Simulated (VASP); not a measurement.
# HfO₂: A learned difference between two levels of theory, by structures for the difference

HfO₂, Fm-3m (no. 225), 24 atoms in the cell. PBE, delta-learned machine-learned force field; PAW potentials Hf, O (PBE set).

| Structures for the difference | Force error with the learned difference (meV/Å) | Force error of the base level alone (meV/Å) | Time for a frame with the difference (s) | Time for a frame at the target level (s) | Time (s) |
|---|---|---|---|---|---|
| 8 | 4.1 | 57.3 | 23.8 | 71.8 | 1757 |
| 30 | 3.3 | 57.3 | 24.0 | 76.3 | 4013 |

## Input of the first row

INCAR.step1:
```
ALGO = Normal
EDIFF = 1E-6
ENCUT = 520
GGA = PE
IBRION = 11
ISIF = 2
ISMEAR = 0
ISYM = 0
KPAR = 4
LASPH = True
LCHARG = False
LREAL = Auto
LWAVE = False
NCORE = 2
NELM = 80
NELMIN = 4
NSW = 8
PREC = Normal
SIGMA = 0.05
```

INCAR.step2, as INCAR.step1 but for:
```
- GGA = PE
+ LMIXTAU = True
+ METAGGA = R2SCAN
```

INCAR.step3:
```
LCHARG = False
LWAVE = False
ML_CTIFOR = 0.002
ML_ICRITERIA = 0
ML_LMLFF = True
ML_MODE = select
```

INCAR.step4:
```
LCHARG = False
LWAVE = False
ML_LMLFF = True
ML_MODE = refit
```

INCAR.step7:
```
ALGO = Normal
EDIFF = 1E-6
ENCUT = 520
GGA = PE
IBRION = 11
ISIF = 2
ISMEAR = 0
ISYM = 0
KPAR = 4
LASPH = True
LCHARG = False
LREAL = Auto
LWAVE = False
ML_LMLFF = True
ML_MODE = delta
ML_OUTPUT_MODE = 1
NCORE = 2
NELM = 80
NELMIN = 4
NSW = 8
PREC = Normal
SIGMA = 0.05
```

KPOINTS.step1:
```
k-points
0
Monkhorst-Pack
  2 2 2
```

KPOINTS.step3:
```
k-points
0
Gamma
  1 1 1
```

POSCAR.fr.step1:
```
  0.000353552963    0.005650631294    0.995972453696
  0.999775060549    0.004406515449    0.500935603691
  0.011251046018    0.499180660080    0.993443608030
  0.990844998992    0.494590878772    0.511490581701
  0.503518432444    0.985039575626    0.004635102325
  0.499145503495    0.990055147791    0.493834606385
  0.492408264048    0.500258846835    0.999556835138
  0.502236463540    0.483820549976    0.511471328484
  0.365363050504    0.367799874007    0.395483429965
  0.379844526750    0.353929071987    0.880181216204
  0.386947264372    0.872449845380    0.379612064814
  0.381613377177    0.890816149141    0.854271754448
  0.865121581182    0.395579181239    0.384252244040
  0.879884977357    0.383748056876    0.874665674436
  0.854248535390    0.867381854613    0.387670174436
  0.880694497982    0.875696210266    0.885424739976
  0.122220515645    0.114588603042    0.140795650551
  0.111457348710    0.129100612984    0.627925280880
  0.137754009196    0.614762333608    0.121389843324
  0.113846562603    0.642307010232    0.621517419879
  0.633762372025    0.130860111019    0.103226930659
  0.644349715353    0.124472787904    0.616081297064
  0.618540601898    0.611646959451    0.131773717863
  0.607560027656    0.608159198067    0.649901180595

  0.006734352406    0.989695787370    0.002918824845
  0.000260086256    0.015952122425    0.505196507953
  0.005828985880    0.499043996419    0.995623117489
  0.018681542137    0.491173639336    0.507374146264
  0.506275894818    0.991856066592    0.016637203058
  0.509149778509    0.981904945785    0.519424758829
  0.503713983681    0.492673429848    0.009912919019
  0.504586077857    0.497446630546    0.507568568774
  0.360828151135    0.344447559051    0.400142562636
  0.354308533423    0.344391906324    0.910399686041
  0.388139291977    0.924681004117    0.357493576602
  0.388401840332    0.908564482560    0.864937065718
  0.892663451712    0.415183936605    0.352093411708
  0.899468872249    0.411637268998    0.860231205892
  0.847609315585    0.845429929059    0.403408145478
  0.853622991609    0.862361265695    0.897764676708
  0.082038163835    0.115355596257    0.162741077923
  0.091917089368    0.115349233000    0.654259433337
  0.155335105584    0.647443445838    0.111443826178
  0.147227450359    0.656644822001    0.601061651661
  0.657684041171    0.154029327833    0.092300679342
  0.653971049535    0.151072449068    0.600613598474
  0.606517143182    0.603694692371    0.154530316742
  0.597226335823    0.595241720066    0.672069593075

  0.005397915876    0.022192113330    0.982072115914
  0.998476696025    0.998985225349    0.508931905521
  0.987907792147    0.507474545149    0.014569881716
  0.006568380403    0.503770786943    0.499559238031
  0.500923967359    0.991691398298    0.009784913158
  0.508681027326    0.997830752896    0.495672210625
  0.500631387932    0.505287524392    0.001044255479
  0.495305316885    0.496959818733    0.510243532013
  0.355471071284    0.354726275991    0.426172795892
  0.352229591114    0.340374864208    0.953999818018
  0.391227930345    0.907296225623    0.359062541019
  0.411892111429    0.886740199557    0.851895000143
  0.903957060490    0.403472945773    0.356595883969
  0.884987611647    0.423654811723    0.852484746711
  0.851959286778    0.837971037435    0.460826245281
  0.854060231861    0.856172424852    0.937871942798
  0.105024507407    0.104918158551    0.154798632350
  0.096024070461    0.121352196186    0.643853917276
  0.146521098979    0.673901933381    0.125877674849
  0.153350539446    0.653546798831    0.655434591879
  0.675006312962    0.146116605267    0.144728680333
  0.647222617170    0.158245741881    0.642261857219
  0.602457128200    0.604059223516    0.161651528801
  0.601004608706    0.596536819585    0.653185151438

[... 45 lines left out ...]
  0.584487839050    0.128852913456    0.098302923069
  0.568744170427    0.162902603032    0.548106819780
  0.495456223522    0.585981387554    0.157253429196
  0.522403667411    0.604648170889    0.650456771916

  0.936399336011    0.997646172758    0.003923755981
  0.913301553528    0.962072990641    0.517450099533
  0.943861474969    0.490221896091    0.981991614625
  0.891045818938    0.485472671256    0.518124451422
  0.392455158288    0.995211300572    0.026126931313
  0.433851297732    0.992445039402    0.486094874225
  0.419568952496    0.468626284594    0.024021026073
  0.429503237788    0.501617342776    0.504976519111
  0.218198841531    0.325868559605    0.347080436294
  0.309482570704    0.334003690645    0.882578696695
  0.268934606385    0.885495189637    0.392231777526
  0.277062166280    0.989222504806    0.808571726803
  0.765304855632    0.507800660670    0.306328307954
  0.781729074099    0.380899488195    0.893853167786
  0.807153913595    0.839913408629    0.354771483507
  0.740695530544    0.836197036289    0.845128905044
  0.021333998453    0.135939107743    0.147641961253
  0.920319063993    0.121382113900    0.679312922545
  0.086697718156    0.677698122479    0.002746196373
  0.070627976641    0.578086586167    0.625176731529
  0.568317904721    0.105931092612    0.124994677481
  0.586220061023    0.190970652544    0.475049514920
  0.427071278906    0.637723292648    0.165342961727
  0.516339687403    0.624213992990    0.654419716727

  0.902999968776    0.013276948009    0.005577789295
  0.890144147441    0.954317305404    0.527691530319
  0.902109112760    0.492061396532    0.994666087269
  0.858993377989    0.486208828903    0.552787570566
  0.358994124773    0.985727972927    0.044412919226
  0.423353446672    0.004308681772    0.478082414736
  0.388653436926    0.460866849340    0.033071633678
  0.406057847625    0.500829577238    0.524543658436
  0.177992047374    0.323670384169    0.368500696327
  0.289135448098    0.329953562253    0.878687190511
  0.232629095832    0.897260945832    0.407035169227
  0.248137307593    0.015251310599    0.801047900979
  0.718183576943    0.527292848510    0.312419256425
  0.742488953973    0.399337228918    0.910280141703
  0.771371373167    0.847606189029    0.371112298402
  0.690481327347    0.825486457254    0.853886178866
  0.988506455274    0.121252012870    0.164704942087
  0.854915881744    0.158184577335    0.685554443605
  0.069250253151    0.674299670550    0.998642814246
  0.042493637870    0.594709523051    0.604297993895
  0.558270382542    0.068587204685    0.115799853317
  0.571841950612    0.192945086311    0.485932437285
  0.386624278935    0.617773285002    0.202770079075
  0.495447627901    0.619166835554    0.676192917212
```

POSCAR.fr.step2:
```
  0.000353552963    0.005650631294    0.995972453696
  0.999775060549    0.004406515449    0.500935603691
  0.011251046018    0.499180660080    0.993443608030
  0.990844998992    0.494590878772    0.511490581701
  0.503518432444    0.985039575626    0.004635102325
  0.499145503495    0.990055147791    0.493834606385
  0.492408264048    0.500258846835    0.999556835138
  0.502236463540    0.483820549976    0.511471328484
  0.365363050504    0.367799874007    0.395483429965
  0.379844526750    0.353929071987    0.880181216204
  0.386947264372    0.872449845380    0.379612064814
  0.381613377177    0.890816149141    0.854271754448
  0.865121581182    0.395579181239    0.384252244040
  0.879884977357    0.383748056876    0.874665674436
  0.854248535390    0.867381854613    0.387670174436
  0.880694497982    0.875696210266    0.885424739976
  0.122220515645    0.114588603042    0.140795650551
  0.111457348710    0.129100612984    0.627925280880
  0.137754009196    0.614762333608    0.121389843324
  0.113846562603    0.642307010232    0.621517419879
  0.633762372025    0.130860111019    0.103226930659
  0.644349715353    0.124472787904    0.616081297064
  0.618540601898    0.611646959451    0.131773717863
  0.607560027656    0.608159198067    0.649901180595

  0.006734352406    0.989695787370    0.002918824845
  0.000260086256    0.015952122425    0.505196507953
  0.005828985880    0.499043996419    0.995623117489
  0.018681542137    0.491173639336    0.507374146264
  0.506275894818    0.991856066592    0.016637203058
  0.509149778509    0.981904945785    0.519424758829
  0.503713983681    0.492673429848    0.009912919019
  0.504586077857    0.497446630546    0.507568568774
  0.360828151135    0.344447559051    0.400142562636
  0.354308533423    0.344391906324    0.910399686041
  0.388139291977    0.924681004117    0.357493576602
  0.388401840332    0.908564482560    0.864937065718
  0.892663451712    0.415183936605    0.352093411708
  0.899468872249    0.411637268998    0.860231205892
  0.847609315585    0.845429929059    0.403408145478
  0.853622991609    0.862361265695    0.897764676708
  0.082038163835    0.115355596257    0.162741077923
  0.091917089368    0.115349233000    0.654259433337
  0.155335105584    0.647443445838    0.111443826178
  0.147227450359    0.656644822001    0.601061651661
  0.657684041171    0.154029327833    0.092300679342
  0.653971049535    0.151072449068    0.600613598474
  0.606517143182    0.603694692371    0.154530316742
  0.597226335823    0.595241720066    0.672069593075

  0.005397915876    0.022192113330    0.982072115914
  0.998476696025    0.998985225349    0.508931905521
  0.987907792147    0.507474545149    0.014569881716
  0.006568380403    0.503770786943    0.499559238031
  0.500923967359    0.991691398298    0.009784913158
  0.508681027326    0.997830752896    0.495672210625
  0.500631387932    0.505287524392    0.001044255479
  0.495305316885    0.496959818733    0.510243532013
  0.355471071284    0.354726275991    0.426172795892
  0.352229591114    0.340374864208    0.953999818018
  0.391227930345    0.907296225623    0.359062541019
  0.411892111429    0.886740199557    0.851895000143
  0.903957060490    0.403472945773    0.356595883969
  0.884987611647    0.423654811723    0.852484746711
  0.851959286778    0.837971037435    0.460826245281
  0.854060231861    0.856172424852    0.937871942798
  0.105024507407    0.104918158551    0.154798632350
  0.096024070461    0.121352196186    0.643853917276
  0.146521098979    0.673901933381    0.125877674849
  0.153350539446    0.653546798831    0.655434591879
  0.675006312962    0.146116605267    0.144728680333
  0.647222617170    0.158245741881    0.642261857219
  0.602457128200    0.604059223516    0.161651528801
  0.601004608706    0.596536819585    0.653185151438

[... 45 lines left out ...]
  0.584487839050    0.128852913456    0.098302923069
  0.568744170427    0.162902603032    0.548106819780
  0.495456223522    0.585981387554    0.157253429196
  0.522403667411    0.604648170889    0.650456771916

  0.936399336011    0.997646172758    0.003923755981
  0.913301553528    0.962072990641    0.517450099533
  0.943861474969    0.490221896091    0.981991614625
  0.891045818938    0.485472671256    0.518124451422
  0.392455158288    0.995211300572    0.026126931313
  0.433851297732    0.992445039402    0.486094874225
  0.419568952496    0.468626284594    0.024021026073
  0.429503237788    0.501617342776    0.504976519111
  0.218198841531    0.325868559605    0.347080436294
  0.309482570704    0.334003690645    0.882578696695
  0.268934606385    0.885495189637    0.392231777526
  0.277062166280    0.989222504806    0.808571726803
  0.765304855632    0.507800660670    0.306328307954
  0.781729074099    0.380899488195    0.893853167786
  0.807153913595    0.839913408629    0.354771483507
  0.740695530544    0.836197036289    0.845128905044
  0.021333998453    0.135939107743    0.147641961253
  0.920319063993    0.121382113900    0.679312922545
  0.086697718156    0.677698122479    0.002746196373
  0.070627976641    0.578086586167    0.625176731529
  0.568317904721    0.105931092612    0.124994677481
  0.586220061023    0.190970652544    0.475049514920
  0.427071278906    0.637723292648    0.165342961727
  0.516339687403    0.624213992990    0.654419716727

  0.902999968776    0.013276948009    0.005577789295
  0.890144147441    0.954317305404    0.527691530319
  0.902109112760    0.492061396532    0.994666087269
  0.858993377989    0.486208828903    0.552787570566
  0.358994124773    0.985727972927    0.044412919226
  0.423353446672    0.004308681772    0.478082414736
  0.388653436926    0.460866849340    0.033071633678
  0.406057847625    0.500829577238    0.524543658436
  0.177992047374    0.323670384169    0.368500696327
  0.289135448098    0.329953562253    0.878687190511
  0.232629095832    0.897260945832    0.407035169227
  0.248137307593    0.015251310599    0.801047900979
  0.718183576943    0.527292848510    0.312419256425
  0.742488953973    0.399337228918    0.910280141703
  0.771371373167    0.847606189029    0.371112298402
  0.690481327347    0.825486457254    0.853886178866
  0.988506455274    0.121252012870    0.164704942087
  0.854915881744    0.158184577335    0.685554443605
  0.069250253151    0.674299670550    0.998642814246
  0.042493637870    0.594709523051    0.604297993895
  0.558270382542    0.068587204685    0.115799853317
  0.571841950612    0.192945086311    0.485932437285
  0.386624278935    0.617773285002    0.202770079075
  0.495447627901    0.619166835554    0.676192917212
```

6 further input files aren't shown.

Commands (each step's output is kept before the next begins):
```
cat potpaw_PBE.64/Hf/POTCAR potpaw_PBE.64/O/POTCAR > POTCAR
# POSCAR.fr: 7 further structures after the one in POSCAR, taken evenly from ML_AB
cp INCAR.step1 INCAR
cp KPOINTS.step1 KPOINTS
cp POSCAR.step1 POSCAR
mpirun -np 8 vasp_std < POSCAR.fr > vasp.out
# POSCAR.fr: 7 further structures after the one in POSCAR, taken evenly from ML_AB
cp INCAR.step2 INCAR
mpirun -np 8 vasp_std < POSCAR.fr > vasp.out
# ML_AB written from the two interactive runs: energies, forces and stresses of the target level less those of the base level
cp INCAR.step3 INCAR
cp KPOINTS.step3 KPOINTS
cp POSCAR.step3 POSCAR
mpirun -np 8 vasp_gam > vasp.out
cp ML_ABN ML_AB
cp INCAR.step4 INCAR
mpirun -np 8 vasp_gam > vasp.out
# POSCAR.test: 7 further structures after the one in POSCAR, taken evenly from XDATCAR of a force-field run
cp INCAR.step1 INCAR
cp KPOINTS.step1 KPOINTS
cp POSCAR.step5 POSCAR
mpirun -np 8 vasp_std < POSCAR.test > vasp.out
# POSCAR.test: 7 further structures after the one in POSCAR, taken evenly from XDATCAR of a force-field run
cp INCAR.step2 INCAR
mpirun -np 8 vasp_std < POSCAR.test > vasp.out
cp ML_FFN ML_FF
# POSCAR.test: 7 further structures after the one in POSCAR, taken evenly from XDATCAR of a force-field run
cp INCAR.step7 INCAR
mpirun -np 8 vasp_std < POSCAR.test > vasp.out
```

Changes of the last row against the first:
```
(steps 1 and 2)
- NSW = 8
+ NSW = 30
```

VASP 6.6.1 took 1757 s on 8 cores (Intel Xeon 6975P-C (Granite Rapids)), a shared host.
